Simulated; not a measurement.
# How far is PAW off for TlBr?

```yaml
crystal:
  lattice:
    - [5.71009, 0.00000, 0.00000]
    - [-2.85504, 4.94508, 0.00000]
    - [0.00000, 0.00000, 6.73814]
  atoms:
    - { symbol: Tl, position: [0.33333, 0.66667, 0.93824] }
    - { symbol: Tl, position: [0.66667, 0.33333, 0.43824] }
    - { symbol: Br, position: [0.33333, 0.66667, 0.43776] }
    - { symbol: Br, position: [0.66667, 0.33333, 0.93776] }
```

Atom numbers follow the list: Tl1, Tl2, Br3, Br4.

The cell was built from the wurtzite type and relaxed in the same program, and has space group P6_3/mmc; it needn't be a known or the stable phase. The relaxation left the symmetry of that type.

Spin–orbit coupling is left out, though it moves levels of the heavy atoms by tenths of an eV or more.

Methods: DFT, PBE, PAW with the program's default frozen-core files, scalar-relativistic; DFT, PBE, all-electron PAW with datasets made for the crystal, scalar-relativistic; DFT, PBE, all-electron LAPW, scalar-relativistic.

For PAW: a Γ-centred 8×8×5 k mesh, Fermi–Dirac smearing of 0.05 eV, cutoff 420 eV, no spin polarisation. The crystal-made all-electron datasets (AE datasets) take a cutoff of 240 eV at this cell. LAPW targets a basis error of 1 meV/atom. The runs share mesh, smearing and spin set-up. Plane-wave (PAW) pressures include the program's estimate of the Pulay term.

Stress and pressure are positive in compression.

Spin–orbit coupling is left out, which moves gradients at and beside heavy atoms by some per cent and at worst by a factor of two.

Levels count from the top of the valence band.

```csv
quantity,PAW,AE datasets,LAPW
pressure (GPa),0.00,0.00,0.00
band gap (eV),3.087,3.088,3.088
highest filled level at H (eV),0.000,0.000,0.000
lowest empty level at H (eV),3.087,3.088,3.088
highest filled level at L (eV),-0.190,-0.190,-0.190
lowest empty level at L (eV),3.106,3.107,3.107
highest filled level at A (eV),-0.655,-0.655,-0.655
lowest empty level at A (eV),3.886,3.887,3.887
field gradient Vzz at Tl1 (10²¹ V/m²),?,?,–
field gradient Vzz at Br3 (10²¹ V/m²),0.36,0.36,–
```

**Question.** Give the missing entry: row "field gradient Vzz at Tl1 (10²¹ V/m²)", column "PAW".

**Answer.** -1.24.

**Question.** What belongs in the row "field gradient Vzz at Tl1 (10²¹ V/m²)", column "AE datasets"?

**Answer.** -1.29.

Cost: 3 timed runs behind this (inputs of 4 atoms) took 48 s to 2.6 min of wall time each, on one thread (processor not recorded). Launch command: `dft run input.yaml --threads 1 --pin off --max-ram 3072MiB --backend cpu --events-out ev --progress --plain --runs-dir out`. The program was a development build.
